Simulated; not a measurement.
The calculation used an electronic-structure code, DFT PBE, scalar-relativistic, plane waves, PAW. Settings: cutoff 420 eV, Γ-centred meshes spaced at most about 0.3 Å⁻¹, and about 0.25 Å⁻¹ or finer for metals (2π included), Gaussian smearing. No spin polarisation in the final relaxations.

All energies are static (0 K, no zero-point motion). All come from trial cells, and lower structures may exist.

Problem. These unrelaxed guesses for Ga₄AsN₃ are each relaxed within their symmetry. Order them by the energy at which they end, lowest first.
A.

```cif
data_structure
_symmetry_space_group_name_H-M 'I4/mmm'
_symmetry_Int_Tables_number 139
_cell_length_a 5.0518
_cell_length_b 5.0518
_cell_length_c 10.1035
_cell_angle_alpha 90.000
_cell_angle_beta 90.000
_cell_angle_gamma 90.000
_cell_volume 257.84
loop_
_atom_site_label
_atom_site_type_symbol
_atom_site_symmetry_multiplicity
_atom_site_Wyckoff_symbol
_atom_site_fract_x
_atom_site_fract_y
_atom_site_fract_z
_atom_site_occupancy
Ga1 Ga 4 c 0.00000 0.50000 0.00000 1
Ga2 Ga 4 e 0.00000 0.00000 0.25000 1
As1 As 2 a 0.00000 0.00000 0.00000 1
N1 N 4 d 0.00000 0.50000 0.25000 1
N2 N 2 b 0.50000 0.50000 0.00000 1
```

B.

```cif
data_structure
_symmetry_space_group_name_H-M 'P-43m'
_symmetry_Int_Tables_number 215
_cell_length_a 5.0518
_cell_length_b 5.0518
_cell_length_c 5.0518
_cell_angle_alpha 90.000
_cell_angle_beta 90.000
_cell_angle_gamma 90.000
_cell_volume 128.92
loop_
_atom_site_label
_atom_site_type_symbol
_atom_site_symmetry_multiplicity
_atom_site_Wyckoff_symbol
_atom_site_fract_x
_atom_site_fract_y
_atom_site_fract_z
_atom_site_occupancy
Ga1 Ga 4 e 0.25000 0.75000 0.25000 1
As1 As 1 b 0.50000 0.50000 0.50000 1
N1 N 3 d 0.50000 0.00000 0.00000 1
```

C.

```cif
data_structure
_symmetry_space_group_name_H-M 'P-4m2'
_symmetry_Int_Tables_number 115
_cell_length_a 3.5721
_cell_length_b 3.5721
_cell_length_c 10.1035
_cell_angle_alpha 90.000
_cell_angle_beta 90.000
_cell_angle_gamma 90.000
_cell_volume 128.92
loop_
_atom_site_label
_atom_site_type_symbol
_atom_site_symmetry_multiplicity
_atom_site_Wyckoff_symbol
_atom_site_fract_x
_atom_site_fract_y
_atom_site_fract_z
_atom_site_occupancy
Ga1 Ga 2 g 0.50000 0.00000 0.87500 1
Ga2 Ga 2 g 0.50000 0.00000 0.37500 1
As1 As 1 d 0.00000 0.00000 0.50000 1
N1 N 1 a 0.00000 0.00000 0.00000 1
N2 N 2 f 0.50000 0.50000 0.25000 1
```

Solution. C (ends in P-4m2, 0 meV/atom), B (ends in P-43m, 63 meV/atom), A (ends in I4/mmm, 0.60 eV/atom).

Cells relaxed within their symmetry can be saddle points. Some candidate types were left out of the draw beforehand, so a known form may be missing.

Timing: 3 of the runs behind this (PBE cell relaxation; inputs of 8 atoms) took 95 s to 4.9 min of wall time each, on one thread of Arm Neoverse V1. Launch command: `dft run input.yaml --threads 1 --pin off --max-ram 2560MiB --backend cpu --events-out ev --progress --plain --runs-dir out`. The hosts were shared with other jobs. The program was a development build.
